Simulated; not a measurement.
Theory: DFT PBE, scalar-relativistic, plane waves, PAW. Settings: cutoff 420 eV, Γ-centred meshes spaced at most about 0.3 Å⁻¹, and about 0.25 Å⁻¹ or finer for metals (2π included), Gaussian smearing. No spin polarisation.

These are static total energies at zero pressure.

Two forms of Ca₂ZrSe₄ were relaxed alike.

A. Space group P2/m (No. 10), monoclinic, a = 6.820 Å, b = 4.074 Å, c = 7.047 Å, β = 106.8°. Around Ca on its first site lie 6 Se at 2.94–3.02 Å; Ca on its second site has 6 Se at 2.89–2.90 Å; Zr is surrounded by 2 Se at 2.63 Å and 4 Se at 2.79 Å; Se on its first site is surrounded by 2 Zr at 2.79 Å and 3 Ca at 2.90–3.02 Å; Se on its second site has 1 Zr at 2.63 Å and 3 Ca at 2.89–2.94 Å.

B. Space group I4/mmm (No. 139), tetragonal, a = 5.182 Å, c = 14.921 Å. Ca has 1 Se at 2.78 Å and 4 Se at 3.29 Å; Zr is surrounded by 6 Se at 2.59–2.65 Å; Se on a site of symmetry mmm has 2 Zr at 2.59 Å; Se on a site of symmetry 4mm has 1 Zr at 2.65 Å and 1 Ca at 2.78 Å.

Question: Which form is favoured at zero pressure, and by what margin per atom?

Answer: A is lower, by 148 meV/atom. A has space group P2/m (No. 10), 26.8 Å³/atom and a gap of 0.08 eV on its mesh; B has space group I4/mmm (No. 139), 28.6 Å³/atom and no gap. Counting Se atoms around Ca and Zr (those within 1.25 times the shortest such distance or 1.15 times the sum of covalent radii; a plus sign parts nearer from farther groups), A has Ca 6, Zr 6 and B has Ca 1+4, Zr 6. The denser one is the lower, and pressure would at first widen the difference. Both come from invented guesses. The lowest form computed isn't among them: it has space group Cmmm (No. 65), 28.6 Å³/atom and lies 125 meV/atom below the best shown.

The zero gap of I4/mmm may come from the functional, which often closes small gaps. Cells relaxed within their symmetry can be saddle points. Some candidate types were left out of the draw beforehand, so a known form may be missing.
